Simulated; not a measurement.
Method: DFT PBE, scalar-relativistic, plane waves, PAW. Settings: cutoff 420 eV, Γ-centred meshes spaced at most about 0.3 Å⁻¹, and about 0.25 Å⁻¹ or finer for metals (2π included), Gaussian smearing. No spin polarisation.

These are static total energies at zero pressure.

Question: Which of these relaxed structures of Ti3C2 is the lowest in energy?
1.

```xyz
5
Lattice="3.0956 0.0000 0.0000 -1.5478 2.6809 0.0000 0.0000 0.0000 7.3079" Properties=species:S:1:pos:R:3 pbc="T T T"
Ti    0.0000    0.0000    0.0000
Ti    0.0000    1.7873    4.9614
Ti    1.5478    0.8936    2.3464
C     0.0000    1.7873    1.2898
C     1.5478    0.8936    6.0181
```

2.

```xyz
5
Lattice="3.4695 0.0000 0.0000 -1.7348 3.0047 0.0000 0.0000 0.0000 5.9126" Properties=species:S:1:pos:R:3 pbc="T T T"
Ti    0.0000    0.0000    4.1340
Ti    0.0000    0.0000    1.7786
Ti    1.7348    1.0016    0.0000
C     1.7348    1.0016    2.9563
C     0.0000    2.0031    0.0000
```

3.

```xyz
10
Lattice="3.0724 0.0000 0.0000 -1.5362 2.6608 0.0000 0.0000 0.0000 15.1528" Properties=species:S:1:pos:R:3 pbc="T T T"
Ti    0.0000    1.7739   12.7956
Ti    1.5362    0.8869    5.2192
Ti    1.5362    0.8869    2.3572
Ti    0.0000    1.7739    9.9336
Ti    0.0000    0.0000    0.0000
Ti    0.0000    0.0000    7.5764
C     1.5362    0.8869   13.8553
C     0.0000    1.7739    6.2789
C     1.5362    0.8869    8.8739
C     0.0000    1.7739    1.2975
```

Answer: 1. The next of these, cell 3, lies 36 meV/atom higher. Forms: cell 1 P-3m1; cell 3 P6_3/mmc; cell 2 P-6m2. Counting C atoms around Ti (those within 1.25 times the shortest such distance or 1.15 times the sum of covalent radii; a plus sign parts nearer from farther groups; a slash parts the counts of unlike sites): cell 1 has Ti 3/6; cell 3 has Ti 3/6; cell 2 has Ti 3/3+3. Origin: cell 1 and cell 2, invented; cell 3, reached from a Materials Project cell. Shaken at random and relaxed again, cell 1 came back.

Cells without such a test can be saddle points. Some structure types and database cells were kept out of the candidates from the start, so a known form may be missing.
